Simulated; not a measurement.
Theory: DFT PBE, scalar-relativistic, plane waves, PAW. Settings: cutoff 420 eV, Γ-centred meshes spaced at most about 0.3 Å⁻¹ (2π included), Gaussian smearing. No spin polarisation.

These are static total energies at zero pressure.

Two relaxed structures of CaS:

A.

```yaml
crystal:
  lattice:
    - [3.91152, 0.00000, 0.00000]
    - [-1.95576, 3.38748, 0.00000]
    - [0.00000, 0.00000, 3.58231]
  atoms:
    - { symbol: Ca, position: [0.00000, 0.00000, 0.50000] }
    - { symbol: S, position: [0.33333, 0.66667, 0.00000] }
```

B.

```yaml
crystal:
  lattice:
    - [3.93853, 0.00000, 0.00000]
    - [-1.96927, 3.41087, 0.00000]
    - [0.00000, 0.00000, 7.00858]
  atoms:
    - { symbol: Ca, position: [0.66667, 0.33333, 0.75000] }
    - { symbol: Ca, position: [0.33333, 0.66667, 0.25000] }
    - { symbol: S, position: [0.00000, 0.00000, 0.00000] }
    - { symbol: S, position: [0.00000, 0.00000, 0.50000] }
```

Task: Which form is favoured at zero pressure, and by what margin per atom?

Result: B is lower, by 58 meV/atom. A has the tungsten carbide type, space group P-6m2 (No. 187), 23.7 Å³/atom and a gap of 2.56 eV on its mesh; B has the anti-nickel arsenide type, space group P6_3/mmc (No. 194), 23.5 Å³/atom and a gap of 1.95 eV. In A, Ca has 6 S at 2.88 Å; around S lie 6 Ca at 2.88 Å. In B, around Ca lie 6 S at 2.87 Å; S is surrounded by 6 Ca at 2.87 Å. Both come from invented guesses. Shaken at random and relaxed again, B came back. The lowest form computed isn't among them: it has the rock salt type, space group Fm-3m (No. 225), 23.3 Å³/atom, is reached from a cell as deposited in COD and lies 141 meV/atom below the best shown.

Kohn–Sham gaps at this level usually fall short of measured ones. Cells without such a test can be saddle points. Some structure types and database cells were kept out of the candidates from the start, so a known form may be missing.
